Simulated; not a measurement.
Cr, dhcp: geometry optimisation

Theory: DFT, revPBE, plane waves (420 eV) with PAW, scalar-relativistic. The PAW files were generated under PBE, with cores re-solved for the functional.

k-point mesh 14×14×4, Fermi-Dirac smearing 0.05 eV, starting moments 1.50 ×2, -1.50 ×2 μB. Cell and atoms relax.

Starting structure:

```
CELL_PARAMETERS angstrom
2.56926 0.00000 0.00000
-1.28463 2.22504 0.00000
0.00000 0.00000 8.39120
ATOMIC_POSITIONS crystal
Cr 0.00000 0.00000 0.00000
Cr 0.00000 0.00000 0.50000
Cr 0.33333 0.66667 0.25000
Cr 0.66667 0.33333 0.75000
```

Question: What cell does the relaxation end in?

Answer: P6_3/mmc with a = 2.510 Å, c = 8.862 Å (c/a = 3.531); 12.08 Å³ per atom against 11.99 at the start (0.8 %).

Question: How much energy does the relaxation gain?

Answer: 24.8 meV per atom.

Path of the relaxation (the plane waves are chosen anew near the end, which can shift the energy a little):

```csv
step,E − E(final) (meV/atom),V (Å³/atom),P (GPa),max force (eV/Å)
0,24.80,11.993,1.31,0.000
1,18.52,12.051,0.19,0.000
2,10.64,12.068,-0.10,0.000
3,3.13,12.209,-2.60,0.000
4,0.62,12.023,1.07,0.000
5,0.38,12.076,0.01,0.000
6,0.38,12.076,0.00,0.000
7,0.01,12.076,0.12,0.000
8,0.00,12.083,0.00,0.000
9,0.00,12.083,0.00,0.000
```

Question: Which magnetic state does it end in?

Answer: non-magnetic.

The revPBE relaxation behind this (4 atoms in its input) took 75 s on 2 threads of Arm Neoverse V2. The host was shared, and the program was a development build.
